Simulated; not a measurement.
input.yaml

```yaml
crystal:
  lattice:
    - [2.5483418481, 0.0, 0.0]
    - [-1.274170924, 2.206928778, 0.0]
    - [0.0, 0.0, 4.1203232918]
  atoms:
    - { symbol: Co, position: [0.3333333333, 0.6666666667, 0.25], spin: 1.634 }
    - { symbol: Co, position: [0.6666666667, 0.3333333333, 0.75], spin: 1.634 }
hamiltonian:
  xc: pbesol
  pseudopotentials:
    kind: paw
    paw:
      Co: "pseudopotentials/Co.paw"
basis:
  ecutwfc: 420
  fft_grid_basis: typed
kpoints:
  mp_grid: { grid: [24, 24, 13], shift: [0, 0, 0] }
magnetization:
  spin_polarized: true
scf:
  occupations: { method: fermi_dirac, width: 0.05 }
output:
  stress: true
```

Terminal output

```
Warning: the record states the generating functional pbe (its physics header spells it `PBE`), which answers neither for hamiltonian.xc's functional nor for the pbesol family's — results may be inconsistent (PPs are generated against a specific XC)
Engine: dft, x86_64-unknown-linux-gnu
Pseudopotentials: kind: paw
Pseudopotential: Co, paw, valence charge 17, recommended cutoff 420 eV (normal) 
Functional definition: PBEsol
  exchange = pbesol_x
  correlation = pbesol_c
Crystal: 2 atoms, lattice volume = 23.173 Å³
Basis set: ecut = 420 eV, 463 PW (Γ)
Bands: 23, of which v1, the nominal top of the filled ones, is band 17 counted from 1 (16 counted from 0)
Symmetry: 24 space group operations
Space group: P63/mmc (ITA 194), of the structure as read, at distance tolerance 2.9e-5 Å
Magnetic group: BNS 194.263 (UNI 1493), of the structure as read, at distance tolerance 2.9e-5 Å
k-points: 427 of 7488
Non-local potential: Co, projectors of the file, l = 0: 3, l = 1: 2, l = 2: 3, l = 3: 1
PAW form: soft (Blöchl's): semilocal exchange-correlation on the pseudo side does not see the compensation charge
PAW frozen core: Co, regenerated for the run's functional, and the local potential with it (the file was generated under x = pbe(κ = 0.804, μ = 0.2195149727645171), c = pbe(β = 0.06672455060314922))
PAW one-centre angular grid: Co, 590 points (default); XC on 64 Gauss nodes
Initial density: superposition of atomic densities (chi_scale 0.1, normalization cell)
Starting moments: Σ|m| = 3.268 μB on 2 of 2 sites
Initial wavefunctions: pseudopotential atomic-orbital guess
Functional: x = pbesol(κ = 0.804, μ = 0.12345679012345678), c = pbesol(β = 0.046)
SCF iter   1: F=—  HF=-10185.549196 eV  |F-HF|=—  |Δ(HF+E_count)|=         —  Δρ=1.27e-1 (↑1.35e-2 ↓1.27e-1)  dr2=2.53e0  dr2_m=7.09e-1  M=3.500 μB ∫|m|=3.649 μB  β_m=0.30  ethr=3.10e-3  ⟨swp⟩=5.5  Hψ=74163  notcnv=0
Mixer restart at iter 1: flushing history
SCF iter   2: F=—  HF=-10184.702092 eV  |F-HF|=—  |Δ(HF+E_count)|=   8.47e-1  Δρ=6.22e-2 (↑3.49e-2 ↓6.22e-2)  dr2=1.69e-1  dr2_m=4.90e-1  M=3.523 μB ∫|m|=3.721 μB  β_m=0.42  ethr=3.10e-3  ⟨swp⟩=2.5  Hψ=36833  notcnv=0  defer=354
SCF iter   3: F=—  HF=-10185.329283 eV  |F-HF|=—  |Δ(HF+E_count)|=   6.27e-1  Δρ=2.15e-2 (↑1.71e-2 ↓2.15e-2)  dr2=8.46e-3  dr2_m=7.78e-2  M=3.434 μB ∫|m|=3.693 μB  β_m=0.51  ethr=4.96e-4  ⟨swp⟩=2.2  Hψ=29706  notcnv=0  defer=354
SCF iter   4: F=—  HF=-10185.730038 eV  |F-HF|=—  |Δ(HF+E_count)|=   4.01e-1  Δρ=1.08e-2 (↑1.08e-2 ↓8.85e-3)  dr2=5.20e-2  dr2_m=9.15e-4  M=3.353 μB ∫|m|=3.663 μB  β_m=0.76  ethr=2.49e-5  ⟨swp⟩=2.0  Hψ=40471  notcnv=0  defer=325
SCF iter   5: F=—  HF=-10185.815733 eV  |F-HF|=—  |Δ(HF+E_count)|=   8.57e-2  Δρ=3.00e-3 (↑1.81e-3 ↓3.00e-3)  dr2=1.29e-4  dr2_m=1.19e-3  M=3.317 μB ∫|m|=3.643 μB  β_m=0.80  ethr=2.49e-5  ⟨swp⟩=2.0  Hψ=39461  notcnv=0  defer=312
SCF iter   6: F=—  HF=-10185.816964 eV  |F-HF|=—  |Δ(HF+E_count)|=   1.23e-3  Δρ=4.03e-4 (↑1.18e-4 ↓4.03e-4)  dr2=1.01e-5  dr2_m=1.08e-5  M=3.313 μB ∫|m|=3.646 μB  β_m=0.88  ethr=3.81e-7  ⟨swp⟩=2.0  Hψ=38923  notcnv=0  defer=273
SCF iter   7: F=—  HF=-10185.816994 eV  |F-HF|=—  |Δ(HF+E_count)|=   2.99e-5  Δρ=9.88e-5 (↑9.88e-5 ↓9.66e-5)  dr2=5.45e-6  dr2_m=9.52e-8  M=3.313 μB ∫|m|=3.646 μB  β_m=0.90  ethr=2.98e-8  ⟨swp⟩=2.0  Hψ=33991  notcnv=0  defer=273
SCF iter   8: F=—  HF=-10185.816996 eV  |F-HF|=—  |Δ(HF+E_count)|=   2.11e-6  Δρ=2.69e-5 (↑2.69e-5 ↓2.17e-5)  dr2=3.39e-7  dr2_m=6.41e-9  M=3.313 μB ∫|m|=3.646 μB  β_m=0.91  ethr=1.60e-8  ⟨swp⟩=2.2  Hψ=26097  notcnv=0  defer=273
SCF iter   9: F=—  HF=-10185.816996 eV  |F-HF|=—  |Δ(HF+E_count)|=   9.47e-8  Δρ=3.44e-6 (↑6.73e-7 ↓3.44e-6)  dr2=1.05e-9  dr2_m=7.06e-10  M=3.312 μB ∫|m|=3.647 μB  β_m=0.93  ethr=9.97e-10  ⟨swp⟩=2.1  Hψ=28351  notcnv=0  defer=273
SCF iter  10: F=-10185.816996 eV  HF=-10185.816996 eV  |F-HF|=1.25e-9  |Δ(HF+E_count)|=  9.28e-10  Δρ=2.46e-6 (↑1.19e-6 ↓2.46e-6)  dr2=1.65e-9  dr2_m=9.07e-11  M=3.312 μB ∫|m|=3.647 μB  ethr=3.08e-12  ⟨swp⟩=1.1  Hψ=53646  notcnv=0
SCF 1 converged in 10 iterations: F = -10185.816996 eV  dr2 = 1.65e-9
SCF converged after 10 iterations
Magnetization: 3.3125 μB (18.6562 up, 15.3438 down)
Absolute magnetization: 3.6474 μB (∫|ρ↑−ρ↓|, with the PAW one-centre terms)
Spin contamination: 0.0597 ħ² per cell (⟨S²⟩ above its minimum at these occupations)
Per-site moments (μB) at R_I (Å): [(1.7327267097452734, 1.0442808861952497), (1.7327267097452734, 1.0442808861952497)]
Free energy (F): -10185.816996 eV
Harris-Foulkes:  -10185.816996 eV  (|F-HF|=1.25e-9)
Internal energy: -10185.801778 eV  (E = F + TS)
E sigma→0 (E₀):  -10185.809387 eV
Entropy (-TS):   -0.015218 eV (-7.609 meV/atom)
Fermi energy:    17.095026 eV
--- Per-component energies (eV) ---
  E_band       = -536.460649
  E_kinetic    = 903.179349
  E_local      = -5850.534193  (includes V_loc(G=0)·N_el)
  E_nonlocal   = 911.788040
  E_hartree    = 2439.232803
  E_xc         = -313.759096
  E_vxc        = -406.690983  (∫ρ·V_xc dr)
  E_paw        = -2964.611738  (= ΣΔE_a)
  E_vpaw       = -972.672610  (= ΣTr[D̂ρ^β])
  E_aug_tail   = 0.000108  (compensation charges beyond the density's cutoff)
  E_ewald      = -5311.473890
  E_core_change = 0.376838  (= ΣΔE_core)
  E_smearing   = -0.015218  (= −TS)
  E_closure    = -0.000000  (closes the sum)
  Σ components = -10185.816996   (vs F -10185.816996, Δ=0.00e0)
--- Stress (GPa, compression-positive) ---
      -20.931563       0.000000       0.000000
        0.000000     -20.931563       0.000000
        0.000000       0.000000     -20.686420
  P = ⅓ Tr σ = -20.8498 GPa (-208.498 kbar)
```

Time and hardware: the PBEsol equation of state behind this (2 atoms in its input) took 54 s of wall time on one thread (processor not recorded). The program was a development build.
